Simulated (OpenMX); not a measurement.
# Ga (P6/mmm) in OpenMX: notebook

Runs on Ga. Level: PBE. Tasks: single point.

Program: OpenMX 3.8.5. These are calculated values, not measurements. Logs are shortened: lines on timing, memory, paths and dates and some standing lists are left out, and cuts for length are marked.

**1. Starting point**

It takes space group P6/mmm (No. 191, hexagonal). The conventional cell has a = 4.264 Å, b = 4.264 Å, c = 2.650 Å, α = 90.00°, β = 90.00°, γ = 120.00°. Ga (site symmetry -6m2) has 5 Ga at 2.46 to 2.65 Å as nearest neighbours.

The cell was built by a generator and needn't be a form met in nature.

**2. Single point, PBE**

The input, Ga.dat:

```
System.CurrrentDirectory             ./
System.Name                          Ga
DATA.PATH                            ./DFT_DATA13
level.of.stdout                      1
level.of.fileout                     1
Species.Number                       1
<Definition.of.Atomic.Species
  Ga  Ga7.0-s3p2d2           Ga_PBE13
Definition.of.Atomic.Species>

Atoms.Number                         2
Atoms.SpeciesAndCoordinates.Unit     FRAC
<Atoms.SpeciesAndCoordinates
    1  Ga    0.3333300000    0.6666700000    0.5000000000   6.500  6.500
    2  Ga    0.6666700000    0.3333300000    0.5000000000   6.500  6.500
Atoms.SpeciesAndCoordinates>

Atoms.UnitVectors.Unit               Ang
<Atoms.UnitVectors
     4.2638557823    0.0000000000    0.0000000000
    -2.1319326826    3.6926131241    0.0000000000
     0.0000000000    0.0000000000    2.6498468378
Atoms.UnitVectors>

scf.XcType                           GGA-PBE
scf.SpinPolarization                 off
scf.ElectronicTemperature            580.226
scf.energycutoff                     500.0
scf.maxIter                          100
scf.EigenvalueSolver                 band
scf.Kgrid                            5 5 7
scf.Mixing.Type                      rmm-diisk
scf.Init.Mixing.Weight               0.05
scf.Min.Mixing.Weight                0.001
scf.Max.Mixing.Weight                0.3
scf.Mixing.History                   25
scf.Mixing.StartPulay                8
scf.criterion                        1.0e-8
scf.stress.tensor                    on
MD.Type                              nomd
```

Potentials or basis: OpenMX 2013 PBE set, Ga7.0-s3p2d2, grid cutoff 500 Ry.

On the command line:

```sh
openmx Ga.dat -nt 1 > Ga.std
```

Ga.out:

```text
Required cutoff energy (Ryd) for 3D-grids = 500.0000
      Used cutoff energy (Ryd) for 3D-grids = 506.7292, 506.7275, 510.1120
  Num. of grids of a-, b-, and c-axes = 50, 50, 36

  Num.Grid1.    50
  Num.Grid2.    50
  Num.Grid3.    36

  Cell_Volume =    281.548744783861 (Bohr^3)
  GridVol     =      0.003128319386 (Bohr^3)
  Cell vectors (bohr) of the grid cell (gtv)
    gtv_a =  0.161150381667,  0.000000000000,  0.000000000000
    gtv_b = -0.080575371924,  0.139560539728,  0.000000000000
    gtv_c =  0.000000000000,  0.000000000000,  0.139096789865
    |gtv_a| =  0.161150381667
    |gtv_b| =  0.161150658732
    |gtv_c| =  0.139096789865

***********************************************************

***********************************************************
                  SCF history at MD= 1
***********************************************************

   SCF=   1  NormRD=  1.000000000000  Uele= -15.727946281749
   SCF=   2  NormRD=  0.450618682624  Uele= -15.777668571514
   SCF=   3  NormRD=  0.415083441511  Uele= -15.828345829568
   SCF=   4  NormRD=  0.262088534258  Uele= -16.050162486296
   SCF=   5  NormRD=  0.170523147162  Uele= -16.182629873254
   SCF=   6  NormRD=  0.114102037471  Uele= -16.262105771043
   SCF=   7  NormRD=  0.078210558481  Uele= -16.309936175092
   SCF=   8  NormRD=  0.054632216129  Uele= -16.338783688223
   SCF=   9  NormRD=  0.005010185468  Uele= -16.384392973120
   SCF=  10  NormRD=  0.000139367994  Uele= -16.382703769803
   SCF=  11  NormRD=  0.000008876418  Uele= -16.382653139526
   SCF=  12  NormRD=  0.000003402602  Uele= -16.382653116802
   SCF=  13  NormRD=  0.000000486325  Uele= -16.382653435626
   SCF=  14  NormRD=  0.000000009333  Uele= -16.382653596732
   SCF=  15  NormRD=  0.000000000144  Uele= -16.382653595679

***********************************************************
        Total energy (Hartree) at MD = 1
***********************************************************

  Uele.        -16.382653595679

  Ukin.        172.879934713536
  UH0.       -1615.122894025144
  UH1.           0.003346352418
  Una.         -36.842889342095
  Unl.        -123.022325165287
  Uxc0.        -15.808061848493
  Uxc1.        -15.808061848493
  Ucore.      1480.106919018991
  Uhub.          0.000000000000
  Ucs.           0.000000000000
  Uzs.           0.000000000000
  Uzo.           0.000000000000
  Uef.           0.000000000000
  UvdW           0.000000000000
  Utot.       -153.614032144567

  Note:
[... 19 lines left out ...]
  (see also PRB 72, 045121(2005) for the energy contributions)

  Chemical potential (Hartree)      -0.163471384581

***********************************************************
           Eigenvalues (Hartree) of SCF KS-eq.
***********************************************************

   Chemical Potential (Hatree) =  -0.16347138458068
   Number of States            =  25.99999999999995
   Eigenvalues
              Up-spin           Down-spin

   kloop=0
   k1=  -0.40000 k2=  -0.40000 k3=  -0.42857

    1   -0.73145772562343  -0.73145772562343
    2   -0.72902147124956  -0.72902147124956
    3   -0.72549719689083  -0.72549719689083
    4   -0.72410537605372  -0.72410537605372
    5   -0.72280937729458  -0.72280937729458
    6   -0.72091241200826  -0.72091241200826
[... 12 lines left out ...]
   19    0.25479111022274   0.25479111022274
   20    0.29600758157990   0.29600758157990
   [... 18 higher levels ...]

   kloop=1
   k1=  -0.40000 k2=  -0.40000 k3=  -0.28571

    1   -0.73202372651481  -0.73202372651481
    2   -0.72654626811547  -0.72654626811547
    3   -0.72536346296824  -0.72536346296824
    4   -0.72506283041920  -0.72506283041920
    5   -0.72101604574040  -0.72101604574040
    6   -0.71811504363421  -0.71811504363421
[... 12 lines left out ...]
   19    0.21991472840042   0.21991472840042
   20    0.38301155825343   0.38301155825343
   [... 18 higher levels ...]

   [... 85 further k-points ...]

   kloop=87
   k1=   0.00000 k2=  -0.00000 k3=   0.00000

    1   -0.73500133181995  -0.73500133181995
    2   -0.72529801661989  -0.72529801661989
    3   -0.72432786845920  -0.72432786845920
    4   -0.72415047971925  -0.72415047971925
    5   -0.71814870728692  -0.71814870728692
    6   -0.71807669902208  -0.71807669902208
[... 12 lines left out ...]
   19    0.48287088708874   0.48287088708874
   20    0.73236783850913   0.73236783850913
   [... 18 higher levels ...]

***********************************************************
                   Mulliken populations
***********************************************************

  Total spin moment (muB)   0.000000000

                    Up spin      Down spin     Sum           Diff
      1   Ga      6.500000000  6.500000000  13.000000000   0.000000000
      2   Ga      6.500000000  6.500000000  13.000000000   0.000000000

 Sum of MulP: up   =    13.00000 down          =    13.00000
              total=    26.00000 ideal(neutral)=    26.00000

  Decomposed Mulliken populations

    1   Ga          Up spin      Down spin     Sum           Diff
            multiple
  s           0    0.779761624  0.779761624   1.559523249   0.000000000
   sum over m      0.779761624  0.779761624   1.559523249   0.000000000
  s           1    0.003880935  0.003880935   0.007761870   0.000000000
   sum over m      0.003880935  0.003880935   0.007761870   0.000000000
  s           2   -0.002488404 -0.002488404  -0.004976808   0.000000000
   sum over m     -0.002488404 -0.002488404  -0.004976808   0.000000000
   sum over m+mul  0.781154155  0.781154155   1.562308311   0.000000000
  px          0    0.290701396  0.290701396   0.581402793   0.000000000
  py          0    0.290913351  0.290913351   0.581826702   0.000000000
  pz          0    0.236758696  0.236758696   0.473517391   0.000000000
   sum over m      0.818373443  0.818373443   1.636746886   0.000000000
  px          1   -0.004894545 -0.004894545  -0.009789090   0.000000000
  py          1   -0.004873741 -0.004873741  -0.009747483   0.000000000
  pz          1   -0.003733056 -0.003733056  -0.007466113   0.000000000
   sum over m     -0.013501343 -0.013501343  -0.027002686   0.000000000
   sum over m+mul  0.804872100  0.804872100   1.609744201   0.000000000
  d3z^2-r^2   0    0.996623385  0.996623385   1.993246770   0.000000000
  dx^2-y^2    0    0.997596938  0.997596938   1.995193876   0.000000000
  dxy         0    0.997643872  0.997643872   1.995287745   0.000000000
  dxz         0    0.999330080  0.999330080   1.998660161   0.000000000
  dyz         0    0.999326681  0.999326681   1.998653363   0.000000000
   sum over m      4.990520957  4.990520957   9.981041914   0.000000000
  d3z^2-r^2   1   -0.019978830 -0.019978830  -0.039957660   0.000000000
  dx^2-y^2    1   -0.016420452 -0.016420452  -0.032840905   0.000000000
  dxy         1   -0.016394701 -0.016394701  -0.032789401   0.000000000
  dxz         1   -0.011875490 -0.011875490  -0.023750981   0.000000000
  dyz         1   -0.011877740 -0.011877740  -0.023755479   0.000000000
   sum over m     -0.076547213 -0.076547213  -0.153094425   0.000000000
   sum over m+mul  4.913973744  4.913973744   9.827947489   0.000000000

    2   Ga          Up spin      Down spin     Sum           Diff
            multiple
  s           0    0.779761624  0.779761624   1.559523249   0.000000000
   sum over m      0.779761624  0.779761624   1.559523249   0.000000000
  s           1    0.003880935  0.003880935   0.007761870   0.000000000
   sum over m      0.003880935  0.003880935   0.007761870   0.000000000
  s           2   -0.002488404 -0.002488404  -0.004976808   0.000000000
   sum over m     -0.002488404 -0.002488404  -0.004976808   0.000000000
   sum over m+mul  0.781154155  0.781154155   1.562308311   0.000000000
  px          0    0.290701396  0.290701396   0.581402793   0.000000000
  py          0    0.290913351  0.290913351   0.581826702   0.000000000
  pz          0    0.236758696  0.236758696   0.473517391   0.000000000
   sum over m      0.818373443  0.818373443   1.636746886   0.000000000
  px          1   -0.004894545 -0.004894545  -0.009789090   0.000000000
  py          1   -0.004873741 -0.004873741  -0.009747483   0.000000000
  pz          1   -0.003733056 -0.003733056  -0.007466113   0.000000000
   sum over m     -0.013501343 -0.013501343  -0.027002686   0.000000000
   sum over m+mul  0.804872100  0.804872100   1.609744201   0.000000000
  d3z^2-r^2   0    0.996623385  0.996623385   1.993246770   0.000000000
  dx^2-y^2    0    0.997596938  0.997596938   1.995193876   0.000000000
  dxy         0    0.997643872  0.997643872   1.995287745   0.000000000
  dxz         0    0.999330080  0.999330080   1.998660161   0.000000000
  dyz         0    0.999326681  0.999326681   1.998653363   0.000000000
   sum over m      4.990520957  4.990520957   9.981041914   0.000000000
  d3z^2-r^2   1   -0.019978830 -0.019978830  -0.039957660   0.000000000
  dx^2-y^2    1   -0.016420452 -0.016420452  -0.032840905   0.000000000
  dxy         1   -0.016394701 -0.016394701  -0.032789401   0.000000000
  dxz         1   -0.011875490 -0.011875490  -0.023750981   0.000000000
  dyz         1   -0.011877740 -0.011877740  -0.023755479   0.000000000
   sum over m     -0.076547213 -0.076547213  -0.153094425   0.000000000
   sum over m+mul  4.913973744  4.913973744   9.827947489   0.000000000

***********************************************************
       xyz-coordinates (Ang) and forces (Hartree/Bohr)
***********************************************************

<coordinates.forces
  2
    1    Ga    -0.00002   2.46175   1.32492  -0.000128218532  0.000208442810 -0.000000000543
    2    Ga     2.13195   1.23086   1.32492   0.000128218533 -0.000208442810  0.000000000543
coordinates.forces>

***********************************************************
       Fractional coordinates of the final structure
***********************************************************

     1     Ga     0.33333000000000   0.66667000000000   0.50000000000000
     2     Ga     0.66667000000000   0.33333000000000   0.50000000000000
```

Run time: 1.9 min. Hardware: 1 thread of Intel Xeon Platinum 8488C (Sapphire Rapids), shared host; peak memory 0.89 GiB.

What came out:

```yaml
Free_energy: -4180.0550 eV
Pressure: 9.8 GPa
Largest_force: 0.013 eV/Å
Band_gap_on_the_k_mesh: none (metal or under the smearing width)
```

Forces on the atoms (eV/Å):
```
Ga  -0.007  0.011  0.000
Ga   0.007 -0.011  0.000
```

Caveat: the basis has few d functions beyond the semicore shells, which can make volumes several per cent too large; the basis of atomic orbitals isn't converged, which shifts pressures, moduli and gaps.

**3. Single point, PBE**

This run uses another cell than the first one, of 21.81 Å³/atom, 1.045 times its volume.

Ga.dat, as its differences from that of step 2:

```diff
@@ -19,5 +19,5 @@
 <Atoms.UnitVectors
-     4.2638557823    0.0000000000    0.0000000000
-    -2.1319326826    3.6926131241    0.0000000000
-     0.0000000000    0.0000000000    2.6498468378
+     4.3275048046    0.0000000000    0.0000000000
+    -2.1637572652    3.7477348794    0.0000000000
+     0.0000000000    0.0000000000    2.6894026223
 Atoms.UnitVectors>
```

Potentials or basis: OpenMX 2013 PBE set, Ga7.0-s3p2d2, grid cutoff 500 Ry.

On the command line:

```sh
openmx Ga.dat -nt 1 > Ga.std
```

Ga.out:

```text
Required cutoff energy (Ryd) for 3D-grids = 500.0000
      Used cutoff energy (Ryd) for 3D-grids = 491.9329, 491.9312, 495.2169
  Num. of grids of a-, b-, and c-axes = 50, 50, 36

  Num.Grid1.    50
  Num.Grid2.    50
  Num.Grid3.    36

  Cell_Volume =    294.346414997744 (Bohr^3)
  GridVol     =      0.003270515722 (Bohr^3)
  Cell vectors (bohr) of the grid cell (gtv)
    gtv_a =  0.163555965899,  0.000000000000,  0.000000000000
    gtv_b = -0.081778166740,  0.141643839998,  0.000000000000
    gtv_c =  0.000000000000,  0.000000000000,  0.141173167475
    |gtv_a| =  0.163555965899
    |gtv_b| =  0.163556247098
    |gtv_c| =  0.141173167475

***********************************************************

[... 214 lines left out ...]
  pz          1   -0.003848056 -0.003848056  -0.007696111   0.000000000
   sum over m     -0.014075253 -0.014075253  -0.028150506   0.000000000
   sum over m+mul  0.787540777  0.787540777   1.575081553   0.000000000
  d3z^2-r^2   0    0.996857142  0.996857142   1.993714284   0.000000000
  dx^2-y^2    0    0.997750006  0.997750006   1.995500011   0.000000000
  dxy         0    0.997796260  0.997796260   1.995592521   0.000000000
  dxz         0    0.999265667  0.999265667   1.998531334   0.000000000
  dyz         0    0.999262319  0.999262319   1.998524639   0.000000000
   sum over m      4.990931394  4.990931394   9.981862788   0.000000000
  d3z^2-r^2   1   -0.017485726 -0.017485726  -0.034971453   0.000000000
  dx^2-y^2    1   -0.011894512 -0.011894512  -0.023789024   0.000000000
  dxy         1   -0.011861795 -0.011861795  -0.023723590   0.000000000
  dxz         1   -0.008802860 -0.008802860  -0.017605720   0.000000000
  dyz         1   -0.008811199 -0.008811199  -0.017622397   0.000000000
   sum over m     -0.058856092 -0.058856092  -0.117712185   0.000000000
   sum over m+mul  4.932075302  4.932075302   9.864150603   0.000000000

***********************************************************
       xyz-coordinates (Ang) and forces (Hartree/Bohr)
***********************************************************

<coordinates.forces
  2
    1    Ga    -0.00002   2.49850   1.34470  -0.000102765566  0.000193835601 -0.000000000323
    2    Ga     2.16377   1.24923   1.34470   0.000102765566 -0.000193835601  0.000000000323
coordinates.forces>

***********************************************************
       Fractional coordinates of the final structure
***********************************************************

     1     Ga     0.33333000000000   0.66667000000000   0.50000000000000
     2     Ga     0.66667000000000   0.33333000000000   0.50000000000000
```

Ga.std:

```text
*******************************************************
 Welcome to OpenMX   Ver. 3.8.5
 Copyright (C), 2002-2014, T. Ozaki
 OpenMX comes with ABSOLUTELY NO WARRANTY.
 This is free software, and you are welcome to
 redistribute it under the constitution of the GNU-GPL.
*******************************************************
[... 210 lines left out ...]
  Uzs   =       0.000000000000
  Uzo   =       0.000000000000
  Uef   =       0.000000000000
  UvdW  =       0.000000000000
  Utot  =    -153.617606342468

*******************************************************
             MD or geometry opt. at MD = 1
*******************************************************

outputting data on grids to files...

The calculation was normally finished.
```

Wall time 95 s (1 thread of Intel Xeon Platinum 8488C (Sapphire Rapids), shared host); peak memory 0.79 GiB.

Results:

- Free energy: -4180.1525 eV
- Pressure: 6.9 GPa
- Largest force: 0.011 eV/Å
- Band gap on the k mesh: none (metal or under the smearing width)

Forces on the atoms (eV/Å):
```
Ga  -0.005  0.010  0.000
Ga   0.005 -0.010  0.000
```

Caveat: the basis has few d functions beyond the semicore shells, which can make volumes several per cent too large; the basis of atomic orbitals isn't converged, which shifts pressures, moduli and gaps.
